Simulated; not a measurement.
This is a single-point calculation with a plane-wave code on InGaP₂, ordered on the zincblende lattice (P1) with 4 atoms a cell; the level of theory is r2SCAN. The cell was relaxed with r2SCAN and then strained (xy shear, engineering strain (angle) -0.71 %), with the atoms relaxed again with r2SCAN; k points keep the names of the unstrained zone.

Input (YAML):
```yaml
crystal:
  lattice:
    - [2.003299263, 1.1518544898, 6.5849268832]
    - [-2.0115280268, 1.1661071267, 6.5849268832]
    - [0.0082287637, -2.3179616165, 6.5849268832]
  atoms:
    - { symbol: Ga, position: [0.9997667637, -0.0002101208, -0.0002344203] }
    - { symbol: In, position: [0.5005699024, 0.4982632222, 0.4994091647] }
    - { symbol: P, position: [0.36943288, 0.3708192347, 0.3701357672] }
    - { symbol: P, position: [0.8802304541, 0.881127664, 0.8806894885] }
kpoints:
  mp_grid: { grid: [8, 8, 8] }
  band_path:
    path:
      - [0.0, 0.0, 0.0]
      - [-0.5, -0.5, -0.5]
      - [-0.5, -0.1873185335, -0.8126814665]
      - [-0.1873185335, 0.1873185335, -0.5]
      - [0.0, 0.0, -0.5]
      - [0.0, 0.3436592667, -0.3436592667]
      - [-0.3436592667, 0.0, -0.6563407333]
      - [-0.5, 0.0, -0.5]
    npoints: 1
hamiltonian:
  xc: r2scan
scf:
  occupations: { method: fixed }
  n_extra_bands: 5
output:
  forces: true
  stress: true
  eigenvalues: true
```

Command: `dft run input.yaml --threads 4 --pin off --max-ram 3686MiB --backend cpu --events-out ev --progress --plain --runs-dir out`.

Main lines of the log:
```
Pseudopotential: Ga, paw, valence charge 13, recommended cutoff 500 eV (meta_gga)
Pseudopotential: In, paw, valence charge 13, recommended cutoff 500 eV (meta_gga)
Pseudopotential: P, paw, valence charge 5, recommended cutoff 500 eV (meta_gga)
Functional definition: r2SCAN
Crystal: 4 atoms, lattice volume = 91.920 Å³
Basis set: ecut = 500 eV, 2367 PW (Γ), FFT grids on a1−a3, −a1+a2, a1
Bands: 23, of which v1, the nominal top of the filled ones, is band 18 counted from 1 (17 counted from 0)
Symmetry: 1 space group operations
Space group: P1 (ITA 1)
k-points: 260 of 512 (time reversal used)
preconditioner: auto → Resta (q_TF=auto, 2.334 Å⁻¹)  ε∞=3.5  [insulator: Δε(μ)=1.032 eV  ℏωp=23.2 eV]
SCF 1 converged in 7 iterations: F = -10922.055029 eV  dr2 = 2.65e-8
SCF converged after 7 iterations
Free energy (F): -10922.055029 eV
Fermi energy:    6.844572 eV
--- Forces (eV/Å), atoms counted from 1 ---
  atom   1  Ga      0.00146    -0.00001      0.00029
  atom   2  In    -0.00012    -0.00001    -0.00025
  atom   3  P     -0.00144      0.00000      0.00135
  atom   4  P       0.00009      0.00001    -0.00137
--- Stress (GPa, compression-positive) ---
       -0.032174       0.326507      -0.086637
        0.326507      -0.028724      -0.000296
       -0.086637      -0.000296       0.035103
  P = ⅓ Tr σ = -0.0086 GPa (-0.086 kbar)
```

Levels at the listed points, from bands.tsv (eV from the Fermi energy, bands near the gap, counted from 0):
```tsv
# k_distance	band_13	band_14	band_15	band_16	band_17	band_18	band_19	band_20	band_21
# fermi_ev = 6.844572
# [0, 0, 0] at k_distance = 0.000000
# [-0.5, -0.5, -0.5] at k_distance = 0.477088
# [-0.5, -0.1873185335, -0.8126814665] at k_distance = 1.452783
# [-0.1873185335, 0.1873185335, -0.5] at k_distance = 1.789859
# [0, 0, -0.5] at k_distance = 2.376175
# [0, 0.3436592667, -0.3436592667] at k_distance = 2.937537
# [-0.3436592667, 0, -0.6563407333] at k_distance = 3.260485
# [-0.5, 0, -0.5] at k_distance = 3.751341
# levels_relative_to = fermi_ev
0.000	-1.318	-1.276	-0.232	-0.047	0.000	1.060	2.076	4.037	4.089
0.477	-3.708	-1.092	-1.055	-0.447	-0.393	1.525	2.813	4.535	4.586
1.453	-5.809	-3.800	-3.473	-2.276	-2.019	2.836	2.958	5.141	5.558
1.790	-5.807	-3.801	-3.478	-2.278	-2.020	2.844	2.961	5.113	5.536
2.376	-5.565	-3.248	-3.091	-2.327	-1.731	2.222	3.159	4.718	4.913
2.938	-5.791	-3.933	-3.412	-2.389	-2.003	2.619	3.825	4.452	5.469
3.260	-5.797	-3.935	-3.396	-2.376	-2.011	2.594	3.838	4.456	5.540
3.751	-6.122	-2.721	-2.693	-1.226	-1.068	1.586	1.894	2.307	4.950
```
In order the rows are Γ, T, H₂, H₀, L, S₀, S₂, F.

The r2SCAN gap is direct at Γ: 1.06 eV. Edges are sought over the mesh and the listed points. The mean stress is close to zero (-0.01 GPa).

No spin polarisation. The prototype was imposed, so other structures may be more stable.

Spin-orbit coupling is left out, which matters wherever the heavy atoms make up the band edges.

Run time: the r2SCAN single point behind this (4 atoms in its input) took 18 s (wall time) on 4 threads (processor not recorded). The program was a development build.
